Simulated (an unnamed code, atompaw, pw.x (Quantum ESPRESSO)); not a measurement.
tantalum (Ta): does the PAW (atompaw) potential hold in the solid?

atompaw 4.2.0.5 input, output lines left out:

```
Ta 73
GGA-PBESOL scalarrelativistic loggrid 2001 logderivrange -7 5 301
6 6 5 4 0 0
6 1 0
5 2 3
0 0 0
c
c
c
c
v
v
c
c
c
v
v
c
c
v
c
2
2.85 2.55 2.05 1.85
n
n
y
2.8
n
custom rrkj vanderbiltortho sinc
bessel
1.35
1.60
2.35
1.80
2.85
2.85
```

Atomic tests: cutoffs needed: 25 Ry and 40 Ry (the cutoffs (Ry, on a coarse ladder) from which the occupation-weighted sum of valence levels, in a spherical-Bessel basis at the reference potential, stays within 10 and 1 mRy of its value at 400 Ry); ghost test: no extra level below or beside the all-electron valence levels (s, p, d, f tested) (spherical-Bessel basis up to 400 Ry, 20 bohr box); lowest eigenvalue of the overlap operator: 0.08 (p channel).

Crystal test: fcc Ta in pw.x 7.5, no spin, 14³ k-points, Fermi–Dirac smearing 0.01 Ry, cutoffs 50/500 Ry. The reference is all-electron LAPW (unnamed code) with the same functional, mesh and smearing; V0 and B0 come from Birch–Murnaghan fits to the pressures at five volumes. Errors are pseudo minus all-electron; Δ is the rms difference of the E(V) curves that follow from these fits, minima aligned, over ±6 % about the mean V0. Mesh and smearing are coarse, so the numbers serve the comparison and aren't converged zero-temperature values; the lattice is a test structure that the element need not adopt.

All-electron: a0 = 4.177 Å (V0 = 18.22 Å³/atom), B0 = 198.7 GPa.

**Question.** How far does the potential miss the all-electron equation of state?

**Answer.** mean pressure error (GPa): +14.91. The pressure does not cross zero within the volumes sampled, so no fit is given. This is a poor potential for the solid.

| V (Å³/atom) | P all-electron (GPa) | P pseudo (GPa) |
| --- | --- | --- |
| 17.367 | 10.42 | 27.50 |
| 17.824 | 4.57 | 20.44 |
| 18.281 | -0.64 | 14.16 |
| 18.738 | -5.27 | 8.56 |
| 19.195 | -9.40 | 3.57 |

**Question.** At the middle volume, how do free energy and pressure move when the wave cutoff is lowered (ecutrho held at 500 Ry)?

**Answer.**

```json
{"cutoff (Ry)": "22", "shift of F (meV/atom)": "+582.2", "shift of P (GPa)": "-9.34"}
{"cutoff (Ry)": "30", "shift of F (meV/atom)": "+103.2", "shift of P (GPa)": "-3.63"}
{"cutoff (Ry)": "40", "shift of F (meV/atom)": "+18.4", "shift of P (GPa)": "-0.22"}
```

The run at the middle volume (104 k-points, 11 iterations) took about 23 s on one core of a shared host (AMD EPYC 7R43 64-Core Processor, 256 threads, 1004 GiB, load 90).
